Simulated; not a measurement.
# CsCl: what a change of element does

Computed with an electronic-structure code (plane waves, PAW, 500 eV cutoff): r²SCAN, scalar-relativistic, spin polarisation where moments were expected, Gaussian smearing of 0.05 eV.

CsCl was relaxed to zero pressure in the rocksalt structure.

Symmetry: Fm-3m, No. 225, cubic system. The conventional cell has a = 7.007 Å, b = 7.007 Å, c = 7.007 Å, α = 90.00°, β = 90.00°, γ = 90.00°. Around Cs (site symmetry m-3m) lie 6 Cl at 3.50 Å. Cl (site symmetry m-3m) has 6 Cs at 3.50 Å as nearest neighbours. Neighbours are those within 15 % of a site's shortest distance, so a longer bond may be listed from one end only.

Results for CsCl: a (Å) 7.007, V (Å³/atom) 43.00, shortest unlike bond (Å) 3.50, gap (eV) 5.48, B0 (GPa) 14, E_f (eV/atom) -2.25.

Q: All Cs is replaced by Rb and the cell relaxed again in the same space group. What comes out?

A: RbCl: a (Å) 6.615, V (Å³/atom) 36.18, shortest unlike bond (Å) 3.31, gap (eV) 5.55, B0 (GPa) 17, E_f (eV/atom) -2.23.

The volume changes by −15.9 %, or −5.6 % in mean length, and the shortest unlike bond by -0.19 Å. The bulk modulus goes from 14.3 to 16.7 GPa, as V^−0.9: with like bonding the larger cell is the softer.

The heavy elements are treated without spin–orbit coupling. The PAW datasets are PBE ones. Gaps are (generalised) Kohn–Sham gaps. E_f is the formation energy from the elements run alike, at 0 K, without zero-point energy or any correction for the binding of gas molecules; it is good to about 0.01 eV/atom as a calculation.

All runs used the PAW datasets of the set soft_2.

Time and hardware: 12 of the runs behind this (r2SCAN single point; inputs of 2 atoms) needed 1.8 to 9.7 s of wall time each (median 1.9 s), on 2 threads of Arm Neoverse V1 or Arm Neoverse V2. Launch command: `dft run input.yaml --threads 2 --pin off --max-ram 2662MiB --backend cpu --events-out ev --progress --plain --runs-dir out`. The hosts were shared, and the program was a development build.
